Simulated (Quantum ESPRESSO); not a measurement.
Write the native input for Quantum ESPRESSO 7.5 that does the following.

```yaml
Task: projected density of states
Functional: vdW-DF2
Potentials_or_basis: JTH 2.0 LDA
Cutoff: 490 eV
Density_cutoff: 2939 eV
k_mesh: 6 × 6 × 4
Occupations: fermi-dirac, width 0.136 eV
Spin: no spin polarisation
Mixing_beta: 0.5
Most_SCF_iterations: 120
SCF_threshold: 1.4e-09 Ry
Dos_occupations: tetrahedra_opt
```

Crystal: HfWS5.

```xyz
7
Lattice="4.2509 0.0000 0.0000 0.0000 4.2509 0.0000 0.0000 0.0000 7.5272" Properties=species:S:1:pos:R:3 pbc="T T T"
Hf    2.1255    2.1255    0.0000
W     0.0000    0.0000    3.7636
S     0.0000    2.1255    2.2397
S     0.0000    2.1255    5.2875
S     2.1255    0.0000    2.2397
S     2.1255    0.0000    5.2875
S     0.0000    0.0000    0.0000
```

The cell was built by a generator and needn't be a form met in nature.

These files were run (other wordings do the same):

pw.in

```
&CONTROL
  calculation = 'scf'
  prefix = 'pwscf'
  outdir = './tmp'
  pseudo_dir = './pseudo'
  tprnfor = .true.
  tstress = .true.
  disk_io = 'low'
/
&SYSTEM
  ibrav = 0
  nat = 7
  ntyp = 3
  ecutwfc = 36
  ecutrho = 216
  nbnd = 38
  input_dft = 'vdw-df2'
  occupations = 'smearing'
  smearing = 'fd'
  degauss = 0.00999582
/
&ELECTRONS
  conv_thr = 1.4d-09
  electron_maxstep = 120
  mixing_beta = 0.5
/
ATOMIC_SPECIES
Hf   178.4900 Hf.LDA_PW-JTH.UPF
W    183.8400 W.LDA_PW-JTH.UPF
S     32.0600 S.LDA_PW-JTH.UPF
CELL_PARAMETERS bohr
   8.0331240507    0.0000000000    0.0000000000
   0.0000000000    8.0331240507    0.0000000000
   0.0000000000    0.0000000000   14.2243290809
ATOMIC_POSITIONS bohr
Hf     4.0165620254    4.0165620254    0.0000000000
W      0.0000000000    0.0000000000    7.1121645405
S      0.0000000000    4.0165620254    4.2323417243
S      0.0000000000    4.0165620254    9.9919873566
S      4.0165620254    0.0000000000    4.2323417243
S      4.0165620254    0.0000000000    9.9919873566
S      0.0000000000    0.0000000000    0.0000000000
K_POINTS automatic
6 6 4 0 0 0
```

nscf.in

```
&CONTROL
  calculation = 'nscf'
  prefix = 'pwscf'
  outdir = './tmp'
  pseudo_dir = './pseudo'
  disk_io = 'low'
/
&SYSTEM
  ibrav = 0
  nat = 7
  ntyp = 3
  ecutwfc = 36
  ecutrho = 216
  nbnd = 38
  input_dft = 'vdw-df2'
  occupations = 'tetrahedra_opt'
/
&ELECTRONS
  conv_thr = 1d-08
  electron_maxstep = 120
  mixing_beta = 0.5
/
ATOMIC_SPECIES
Hf   178.4900 Hf.LDA_PW-JTH.UPF
W    183.8400 W.LDA_PW-JTH.UPF
S     32.0600 S.LDA_PW-JTH.UPF
CELL_PARAMETERS bohr
   8.0331240507    0.0000000000    0.0000000000
   0.0000000000    8.0331240507    0.0000000000
   0.0000000000    0.0000000000   14.2243290809
ATOMIC_POSITIONS bohr
Hf     4.0165620254    4.0165620254    0.0000000000
W      0.0000000000    0.0000000000    7.1121645405
S      0.0000000000    4.0165620254    4.2323417243
S      0.0000000000    4.0165620254    9.9919873566
S      4.0165620254    0.0000000000    4.2323417243
S      4.0165620254    0.0000000000    9.9919873566
S      0.0000000000    0.0000000000    0.0000000000
K_POINTS automatic
9 9 6 0 0 0
```

projwfc.in

```
&PROJWFC
  prefix = 'pwscf'
  outdir = './tmp'
  filpdos = 'p'
  Emin = -5
  Emax = 20
  DeltaE = 0.05
/
```

Potentials or basis: JTH 2.0 LDA.

Run with:

```sh
$ OMP_NUM_THREADS=1 pw.x -in pw.in > pw.out
$ OMP_NUM_THREADS=1 pw.x -in nscf.in > nscf.out
$ OMP_NUM_THREADS=1 projwfc.x -in projwfc.in > projwfc.out
```

It gave:

```
Pressure               : -3.8 GPa
Largest force          : 0.086 eV/Å
Band gap on the k mesh : none (metal or under the smearing width)
```

Caveat: the potentials were made for another functional, which shifts forces and pressure; the cutoff is low for these files, which shifts pressure and relaxed volume.

Wall time 7.5 min on 1 thread of Intel(R) Xeon(R) Platinum 8175M CPU @ 2.50GHz (Skylake/Cascade Lake), on a shared host, peak memory 0.3 GiB.
